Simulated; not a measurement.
**Ga started on a Si site in diamond Si, 64 atoms, charge +1**

Level of theory: DFT, PBEsol, PAW, plane waves.

Command:

```sh
dft run in.yaml --threads 8 --pin off --max-ram 118750MiB --runs-dir r --events-out ev --progress --plain --backend cuda --devices 0, --max-vram 170GiB
```

The input less its lattice and atoms (starting moments on atoms near the defect: 2 μB in all):

```yaml
crystal:
  symmetry: { detect: false }
kpoints:
  mp_grid: { grid: [1, 1, 1], shift: [0.25, 0.25, 0.25] }
hamiltonian:
  xc: pbesol
total_charge: 1
magnetization:
  spin_polarized: true
scf:
  occupations: { method: fermi_dirac, width: 0.01 }
relax:
  f_tol: 0.03
  max_steps: 80
  escape_saddle: false
  adjacent_minimum: "off"
output:
  forces: true
  eigenvalues: true
  populations: true
  charged_corrections: { epsilon: 11.7 }
```

Start:

```
Si Ga
1.0
    10.86558    0.00000    0.00000
     0.00000   10.86558    0.00000
     0.00000    0.00000   10.86558
Si Ga
63 1
Direct
  0.00127 0.00083 0.00017
  0.00384 0.99698 0.50052
  0.00117 0.50079 0.99992
  0.00065 0.50048 0.50133
  0.49693 0.00196 0.00250
  0.50003 0.00246 0.49975
  0.50074 0.49900 0.00122
  0.12543 0.12620 0.12518
  0.12483 0.12492 0.62732
  0.12472 0.62456 0.12496
  0.12544 0.62830 0.62521
  0.62709 0.12483 0.12718
  0.62907 0.12291 0.62190
  0.62570 0.62550 0.12640
  0.62455 0.62624 0.62355
  0.24848 0.24815 0.99812
  0.24762 0.24896 0.49826
  0.25254 0.74921 0.99939
  0.25501 0.75085 0.50260
  0.74947 0.25113 0.00166
  0.75167 0.24900 0.50018
  0.74893 0.74730 0.99834
  0.75039 0.75126 0.50139
  0.37695 0.37629 0.12430
  0.37428 0.37804 0.62433
  0.37289 0.87795 0.12383
  0.37309 0.87579 0.62510
  0.87257 0.37483 0.12583
  0.87423 0.37873 0.62499
  0.87579 0.87636 0.12389
  0.87612 0.87644 0.62729
  0.25023 0.00079 0.25201
  0.24969 0.00375 0.75378
  0.24970 0.50208 0.25052
  0.25010 0.49882 0.75079
  0.74753 0.00018 0.25147
  0.74796 0.99585 0.75071
  0.74898 0.50100 0.24972
  0.75184 0.50044 0.74922
  0.37492 0.12473 0.37310
  0.37247 0.12552 0.87437
  0.37624 0.62387 0.37733
  0.37576 0.62677 0.87564
  0.87719 0.12549 0.37292
  0.87365 0.12321 0.87377
  0.87418 0.62929 0.37468
  0.87345 0.62239 0.87382
  0.99996 0.24844 0.25192
  0.00239 0.24818 0.74833
  0.99884 0.75208 0.24917
  0.00164 0.74594 0.74933
  0.50059 0.24884 0.24634
  0.49934 0.24880 0.75026
  0.49662 0.75018 0.25108
  0.49762 0.74790 0.74902
  0.12327 0.37537 0.37779
  0.12712 0.37753 0.87699
  0.12384 0.87558 0.37772
  0.12216 0.87430 0.87524
  0.62455 0.37431 0.37237
  0.62529 0.37538 0.87186
  0.62387 0.87373 0.37279
  0.62750 0.87637 0.87374
  0.50309 0.50113 0.50060
```

Steps:

```
 step  energy less the first (eV)  largest force component (eV/Å)
start                       0.000                           1.125
    1                      -0.466                           0.257
    2                      -0.510                           0.102
    3                      -0.518                           0.022
```

A structure on the way, about -0.47 eV from the start:

```xyz
64
Lattice="10.8656 0.0000 0.0000 0.0000 10.8656 0.0000 0.0000 0.0000 10.8656" Properties=species:S:1:pos:R:3 pbc="T T T"
Si    0.0008    0.0004    0.0094
Si    0.0157   10.8540    5.4512
Si    0.0058    5.4365    0.0051
Si    0.0069    5.4349    5.4338
Si    5.4410    0.0015    0.0109
Si    5.4325    0.0110    5.4324
Si    5.4335    5.4329    0.0043
Si    1.3600    1.3670    1.3566
Si    1.3558    1.3689    6.7956
Si    1.3540    6.7929    1.3556
Si    1.3584    6.8005    6.7983
Si    6.7962    1.3658    1.3585
Si    6.7975    1.3602    6.7791
Si    6.7988    6.7916    1.3543
Si    6.7977    6.8047    6.7901
Si    2.7186    2.7154    0.0003
Si    2.7132    2.7192    5.4390
Si    2.7269    8.1453    0.0002
Si    2.7334    8.1537    5.4465
Si    8.1534    2.7218    0.0021
Si    8.1629    2.7134    5.4352
Si    8.1487    8.1470   10.8575
Si    8.1556    8.1544    5.4469
Si    4.0836    4.0837    1.3570
Si    4.0532    4.0808    6.7974
Si    4.0654    9.5235    1.3455
Si    4.0726    9.5097    6.7895
Si    9.5075    4.0732    1.3454
Si    9.4981    4.1002    6.7865
Si    9.5055    9.5112    1.3574
Si    9.5052    9.5176    6.7944
Si    2.7259    0.0056    2.7311
Si    2.7192    0.0112    8.1608
Si    2.7108    5.4415    2.7179
Si    2.7105    5.4132    8.1731
Si    8.1361   10.8655    2.7221
Si    8.1397   10.8511    8.1585
Si    8.1574    5.4241    2.7100
Si    8.1576    5.4399    8.1576
Si    4.0758    1.3728    4.0702
Si    4.0658    1.3551    9.5098
Si    4.0642    6.8000    4.0589
Si    4.0784    6.8040    9.5008
Si    9.5189    1.3566    4.0629
Si    9.5034    1.3593    9.4976
Si    9.4975    6.8015    4.0740
Si    9.5048    6.7819    9.5082
Si   10.8641    2.7141    2.7245
Si    0.0016    2.7169    8.1397
Si   10.8603    8.1512    2.7204
Si    0.0015    8.1387    8.1488
Si    5.4427    2.7146    2.7038
Si    5.4270    2.7112    8.1570
Si    5.4313    8.1517    2.7151
Si    5.4403    8.1455    8.1503
Si    1.3558    4.0748    4.0829
Si    1.3499    4.0749    9.5220
Si    1.3461    9.5177    4.0779
Si    1.3458    9.5088    9.5069
Si    6.7960    4.0634    4.0444
Si    6.7838    4.0779    9.4949
Si    6.7854    9.5037    4.0713
Si    6.7896    9.5159    9.5019
Ga    5.4545    5.4332    5.4452
```

End:

```
Si Ga
1.0
    10.86558    0.00000    0.00000
     0.00000   10.86558    0.00000
     0.00000    0.00000   10.86558
Si Ga
63 1
Direct
  0.00046 0.99998 0.00050
  0.00030 0.99967 0.50178
  0.00006 0.50024 0.00045
  0.00022 0.49994 0.50011
  0.50153 0.99958 0.00054
  0.49995 0.00014 0.50014
  0.49996 0.49995 0.00033
  0.12512 0.12488 0.12530
  0.12437 0.12517 0.62472
  0.12450 0.62555 0.12418
  0.12465 0.62483 0.62527
  0.62486 0.12530 0.12414
  0.62386 0.12686 0.62402
  0.62562 0.62523 0.12387
  0.62622 0.62779 0.62588
  0.25011 0.24962 0.00097
  0.24959 0.24931 0.50136
  0.25077 0.74944 0.00030
  0.25120 0.74899 0.50165
  0.75006 0.25020 0.99999
  0.75014 0.25072 0.49998
  0.75053 0.75027 0.99965
  0.75080 0.75034 0.50125
  0.37511 0.37525 0.12481
  0.37058 0.37531 0.62576
  0.37445 0.87590 0.12431
  0.37578 0.87544 0.62516
  0.87607 0.37523 0.12349
  0.87400 0.37636 0.62482
  0.87472 0.87552 0.12473
  0.87467 0.87595 0.62459
  0.25147 0.00002 0.25169
  0.25034 0.99972 0.75022
  0.24969 0.49967 0.24987
  0.24851 0.49843 0.75273
  0.74990 0.99983 0.25053
  0.74966 0.00056 0.74983
  0.75215 0.49891 0.24888
  0.75043 0.50168 0.75080
  0.37555 0.12660 0.37562
  0.37433 0.12511 0.87536
  0.37212 0.62687 0.37085
  0.37521 0.62523 0.87387
  0.87502 0.12544 0.37425
  0.87440 0.12556 0.87421
  0.87433 0.62541 0.37507
  0.87560 0.62532 0.87528
  0.00064 0.24995 0.25046
  0.99992 0.25012 0.75016
  0.00039 0.74942 0.25067
  0.99983 0.75000 0.75024
  0.50098 0.24932 0.24967
  0.49927 0.25003 0.75091
  0.50159 0.74946 0.25053
  0.50138 0.75035 0.75085
  0.12502 0.37526 0.37533
  0.12338 0.37502 0.87631
  0.12464 0.87560 0.37439
  0.12480 0.87527 0.87450
  0.62545 0.37572 0.37007
  0.62457 0.37615 0.87385
  0.62514 0.87547 0.37569
  0.62463 0.87608 0.87467
  0.50247 0.49799 0.50363
```

The calculation finished and met its thresholds.

Time: 3.6 s of wall time on one NVIDIA GB200 with 8 processor threads, on a host shared with other runs; peak host memory 1.8 GiB.

How much energy did the relaxation gain, and which atom moved most?

0.52 eV in 3 steps, from a start with small random displacements; atom 42 (Si) moved 0.09 Å, the median atom 0.03 Å (drift of the whole cell removed).

The moment started at 2 μB and ended at 0.0 μB; no other spin state is shown. The program warned that the state may not be the lowest. The one k point has no symmetry partners, which can distort the end along one axis.
